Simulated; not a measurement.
The calculation used DFT PBE, scalar-relativistic, plane waves, PAW. All cells share a 420 eV cutoff and Γ-centred k meshes spaced at most about 0.3 Å⁻¹ (about 0.25 or finer for metals, 2π included). No spin polarisation in the final relaxations.

Temperature and zero-point effects are left out. All come from trial cells, and lower structures may exist.

Task: Which of these relaxed structures of Sn₂As₃ is the lowest in energy?
A.

```cif
data_structure
_symmetry_space_group_name_H-M 'P6/mmm'
_symmetry_Int_Tables_number 191
_cell_length_a 5.5840
_cell_length_b 5.5840
_cell_length_c 5.4101
_cell_angle_alpha 90.000
_cell_angle_beta 90.000
_cell_angle_gamma 120.000
_cell_volume 146.09
loop_
_atom_site_label
_atom_site_type_symbol
_atom_site_symmetry_multiplicity
_atom_site_Wyckoff_symbol
_atom_site_fract_x
_atom_site_fract_y
_atom_site_fract_z
_atom_site_occupancy
Sn1 Sn 2 c 0.33333 0.66667 0.00000 1
As1 As 3 g 0.50000 0.00000 0.50000 1
```

B.

```cif
data_structure
_symmetry_space_group_name_H-M 'P4mm'
_symmetry_Int_Tables_number 99
_cell_length_a 3.9251
_cell_length_b 3.9251
_cell_length_c 8.6021
_cell_angle_alpha 90.000
_cell_angle_beta 90.000
_cell_angle_gamma 90.000
_cell_volume 132.53
loop_
_atom_site_label
_atom_site_type_symbol
_atom_site_symmetry_multiplicity
_atom_site_Wyckoff_symbol
_atom_site_fract_x
_atom_site_fract_y
_atom_site_fract_z
_atom_site_occupancy
Sn1 Sn 1 a 0.00000 0.00000 0.70127 1
Sn2 Sn 1 b 0.50000 0.50000 0.27362 1
As1 As 2 c 0.50000 0.00000 0.95999 1
As2 As 1 a 0.00000 0.00000 0.37514 1
```

C.

```cif
data_structure
_symmetry_space_group_name_H-M 'Pm-3m'
_symmetry_Int_Tables_number 221
_cell_length_a 5.2480
_cell_length_b 5.2480
_cell_length_c 5.2480
_cell_angle_alpha 90.000
_cell_angle_beta 90.000
_cell_angle_gamma 90.000
_cell_volume 144.54
loop_
_atom_site_label
_atom_site_type_symbol
_atom_site_symmetry_multiplicity
_atom_site_Wyckoff_symbol
_atom_site_fract_x
_atom_site_fract_y
_atom_site_fract_z
_atom_site_occupancy
Sn1 Sn 1 a 0.00000 0.00000 0.00000 1
Sn2 Sn 1 b 0.50000 0.50000 0.50000 1
As1 As 3 c 0.00000 0.50000 0.50000 1
```

D.

```cif
data_structure
_symmetry_space_group_name_H-M 'P-3m1'
_symmetry_Int_Tables_number 164
_cell_length_a 3.8973
_cell_length_b 3.8973
_cell_length_c 9.6855
_cell_angle_alpha 90.000
_cell_angle_beta 90.000
_cell_angle_gamma 120.000
_cell_volume 127.41
loop_
_atom_site_label
_atom_site_type_symbol
_atom_site_symmetry_multiplicity
_atom_site_Wyckoff_symbol
_atom_site_fract_x
_atom_site_fract_y
_atom_site_fract_z
_atom_site_occupancy
Sn1 Sn 2 d 0.66667 0.33333 0.81775 1
As1 As 2 d 0.66667 0.33333 0.42938 1
As2 As 1 a 0.00000 0.00000 0.00000 1
```

Result: D. It has space group P-3m1 (No. 164); the next, B, with space group P4mm (No. 99), lies 139 meV/atom higher. Counting As atoms around Sn (those within 1.25 times the shortest such distance or 1.15 times the sum of covalent radii, 1.27 where that leaves under three; a plus sign parts nearer from farther groups; a slash parts the counts of unlike sites), the lowest has Sn 3+3 and the next has Sn 5/4+4. Even the lowest lies +0.07 eV/atom against the elements.

In P-3m1, P4mm, P6/mmm, Pm-3m an odd number of electrons in the primitive cell allows no gap without spin; a larger cell or a magnetic state could open one. A magnetic state wasn't ruled out in cells without spin, among them P-3m1, P4mm, P6/mmm, Pm-3m. Cells relaxed within their symmetry can be saddle points. Some types were kept out of the candidates beforehand, so the set may lack a known form.

Run times: 4 of the runs behind this (PBE cell relaxation; inputs of 5 atoms) took 91 s to 20 min of wall time each, on one thread of Intel Xeon at 2.5 GHz (Skylake/Cascade Lake). Launch command: `dft run input.yaml --threads 1 --pin off --max-ram 2560MiB --backend cpu --events-out ev --progress --plain --runs-dir out`. The hosts were shared with other jobs. The program was a development build.
